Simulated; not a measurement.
An input:

```yaml
crystal:
  lattice:
    - [2.6657734253, 0.0, 0.0]
    - [-1.3328867126, 2.3086275071, 0.0]
    - [0.0, 0.0, 9.9041547882]
  atoms:
    - { symbol: Zn, position: [0.0, 1.0, 0.0] }
    - { symbol: Zn, position: [0.0, 0.0, 0.5] }
    - { symbol: Zn, position: [0.3333333333, 0.6666666667, 0.25] }
    - { symbol: Zn, position: [0.6666666667, 0.3333333333, 0.75] }
hamiltonian:
  xc: lda
  pseudopotentials:
    kind: paw
    paw:
      Zn: "pseudopotentials/Zn.paw"
basis:
  ecutwfc: 420
  fft_grid_basis: typed
kpoints:
  mp_grid: { grid: [16, 16, 4], shift: [0, 0, 0] }
magnetization:
  spin_polarized: false
scf:
  occupations: { method: fermi_dirac, width: 0.1 }
  lower_state_search: "off"
output:
  stress: true
```

Output

```
Warning: the record states the generating functional pbe (its physics header spells it `PBE`), which answers neither for hamiltonian.xc's functional nor for the lda family's — results may be inconsistent (PPs are generated against a specific XC)
Engine: dft, x86_64-unknown-linux-gnu
Pseudopotentials: kind: paw
Pseudopotential: Zn, paw, valence charge 12, recommended cutoff 420 eV (normal) 
Functional definition: SPW92
  exchange = slater_x
  correlation = pw_c
Crystal: 4 atoms, lattice volume = 60.953 Å³
Basis set: ecut = 420 eV, 1215 PW (Γ)
Bands: 28, of which v1, the nominal top of the filled ones, is band 24 counted from 1 (23 counted from 0)
Symmetry: 24 space group operations
Space group: P63/mmc (ITA 194), of the structure as read, at distance tolerance 3.9e-5 Å
k-points: 90 of 1024
Non-local potential: Zn, projectors of the file, l = 0: 2, l = 1: 2, l = 2: 3, l = 3: 1
PAW form: soft (Blöchl's): semilocal exchange-correlation on the pseudo side does not see the compensation charge
PAW frozen core: Zn, regenerated for the run's functional, and the local potential with it (the file was generated under x = pbe(κ = 0.804, μ = 0.2195149727645171), c = pbe(β = 0.06672455060314922))
PAW one-centre angular grid: Zn, 590 points (default); XC on 64 Gauss nodes
Initial density: superposition of atomic densities (neutral atoms: chi_scale 0, normalization atom), corrected by the library's trained network
Initial wavefunctions: pseudopotential atomic-orbital guess
Functional: x = slater, c = lda
SCF iter   1: F=—  HF=-12984.819576 eV  |F-HF|=—  |Δ(HF+E_count)|=         —  Δρ=5.54e-3  dr2=6.62e-3  ethr=1.77e-3  ⟨swp⟩=5.5  Hψ=10203  notcnv=0
SCF iter   2: F=—  HF=-12984.818935 eV  |F-HF|=—  |Δ(HF+E_count)|=   6.40e-4  Δρ=1.68e-3  dr2=1.13e-3  ethr=1.38e-5  ⟨swp⟩=2.0  Hψ=5240  notcnv=0
SCF iter   3: F=—  HF=-12984.818693 eV  |F-HF|=—  |Δ(HF+E_count)|=   2.42e-4  Δρ=1.50e-3  dr2=5.16e-4  ethr=2.36e-6  ⟨swp⟩=2.0  Hψ=4632  notcnv=0
SCF iter   4: F=—  HF=-12984.818684 eV  |F-HF|=—  |Δ(HF+E_count)|=   9.47e-6  Δρ=4.36e-4  dr2=1.98e-4  ethr=1.07e-6  ⟨swp⟩=2.0  Hψ=4553  notcnv=0
SCF iter   5: F=—  HF=-12984.818626 eV  |F-HF|=—  |Δ(HF+E_count)|=   5.79e-5  Δρ=6.35e-5  dr2=1.39e-6  ethr=4.13e-7  ⟨swp⟩=2.1  Hψ=4311  notcnv=0
SCF iter   6: F=—  HF=-12984.818625 eV  |F-HF|=—  |Δ(HF+E_count)|=   4.89e-7  Δρ=2.12e-5  dr2=5.77e-8  ethr=2.08e-10  ⟨swp⟩=3.9  Hψ=13100  notcnv=0
SCF iter   7: F=-12984.818626 eV  HF=-12984.818626 eV  |F-HF|=5.50e-8  |Δ(HF+E_count)|=   4.45e-7  Δρ=1.05e-5  dr2=3.95e-8  ethr=1.20e-10  ⟨swp⟩=5.1  Hψ=11255  notcnv=0
SCF 1 converged in 7 iterations: F = -12984.818626 eV  dr2 = 3.95e-8
SCF converged after 7 iterations
Free energy (F): -12984.818626 eV
Harris-Foulkes:  -12984.818626 eV  (|F-HF|=5.50e-8)
Internal energy: -12984.793893 eV  (E = F + TS)
E sigma→0 (E₀):  -12984.806259 eV
Entropy (-TS):   -0.024733 eV (-6.183 meV/atom)
Fermi energy:    10.605846 eV
--- Per-component energies (eV) ---
  E_band       = 172.069375
  E_kinetic    = 525.709648
  E_local      = -6171.227508  (includes V_loc(G=0)·N_el)
  E_nonlocal   = 2453.695640
  E_hartree    = 2576.509213
  E_xc         = -543.755483
  E_vxc        = -216.023545  (∫ρ·V_xc dr)
  E_paw        = -7013.485767  (= ΣΔE_a)
  E_vpaw       = -1573.085859  (= ΣTr[D̂ρ^β])
  E_aug_tail   = -0.001473  (compensation charges beyond the density's cutoff)
  E_ewald      = -4818.466728
  E_core_change = 6.228565  (= ΣΔE_core)
  E_smearing   = -0.024733  (= −TS)
  E_closure    = -0.000000  (closes the sum)
  Σ components = -12984.818626   (vs F -12984.818626, Δ=0.00e0)
--- Stress (GPa, compression-positive) ---
       -9.429823      -0.000000       0.000000
       -0.000000      -9.429823       0.000000
        0.000000       0.000000      -7.145226
  P = ⅓ Tr σ = -8.6683 GPa (-86.683 kbar)
```

Command:

```sh
dft run input.yaml --threads 2 --pin off --max-ram 5120MiB --backend cpu --events-out ev --progress --plain --runs-dir out
```

On 2 threads of Intel(R) Xeon(R) 6975P-C (Granite Rapids) (shared host) this took about 3.9 s of wall time and 7.5 s of CPU time.
